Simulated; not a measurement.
Computed with DFT PBE, scalar-relativistic, plane waves, PAW. All cells share a 420 eV cutoff and Γ-centred k meshes spaced about 0.3 Å⁻¹ or finer (0.25 for metals, 2π included). No spin polarisation.

Relaxed structures of Li2GeN, with energies over the first row. Coordination counts Ge or Li atoms around N (for each partner element, those within 1.25 times its shortest distance or 1.15 times the sum of covalent radii, where it is the nearest in units of that sum or under 1.3; a plus sign parts groups by distance over the sum of covalent radii).

```json
{"#": "1", "form": "P-3m1", "sites": "Li 2d, 2c; Ge 2d; N 2d", "V (Å³/atom)": "12.1", "coordination": "N 2+6", "ΔE (meV/atom)": "0"}
{"#": "2", "form": "Pmmn", "sites": "Li 4e; Ge 2b; N 2a", "V (Å³/atom)": "12.1", "coordination": "N 8", "ΔE (meV/atom)": "25"}
{"#": "3", "form": "Cmcm", "sites": "Li 4c, 4c; Ge 4c; N 4c", "V (Å³/atom)": "12.0", "coordination": "N 6+2", "ΔE (meV/atom)": "59"}
```

A further structure, relaxed alike:

```
Li Ge N
1.0
     1.69484   -5.79813    0.00000
     1.69484    5.79813    0.00000
     0.00000    0.00000    5.28147
Li Ge N
4 2 2
Direct
  0.81837 0.18163 0.98738
  0.18163 0.81837 0.48738
  0.18163 0.81837 0.01262
  0.81837 0.18163 0.51262
  0.53120 0.46880 0.25000
  0.46880 0.53120 0.75000
  0.68929 0.31071 0.25000
  0.31071 0.68929 0.75000
```

Problem. Where does it fall in the ranking, and at what energy?

Solution. It is the lowest, 41 meV/atom below row 1, with space group Cmcm (No. 63) and 13.0 Å³/atom. Counting Ge or Li atoms around N, this cell has N 7 and row 1 has N 2+6. Row 1 holds Ge–Ge nets (shortest 2.46 Å); in this cell the shortest Ge–Ge distance is 2.74 Å, near bonding range too. Around Li lie 3 N at 2.04–2.11 Å and 2 Li at 2.32 Å; Ge has 1 N at 1.83 Å; around N lie 1 Ge at 1.83 Å and 6 Li at 2.04–2.11 Å.

For metals, differences of a few meV/atom aren't resolved. With atoms moved at random, the further cell (by 16 meV/atom) fell into a lower structure and row 1 and row 2 came back. Row 3 had no clear such test and can be a saddle point. Some structure types and database cells were kept out of the candidates from the start, so a known form may be missing.

Wall times, where recorded: PBE cell relaxation (4 runs, 8 atoms), 49 s to 2.6 min each on one thread; PBE phonon run, 11 min on 3 threads. They ran on AMD EPYC 7R32 (Zen 2). Launch command of the longest: `dft run input.yaml --threads 3 --pin off --max-ram 7680MiB --backend cpu --events-out ev --progress --plain --runs-dir out`. The times give a sense of scale, and aren't a controlled comparison. The hosts were shared, so the times are rough. The program was a development build.
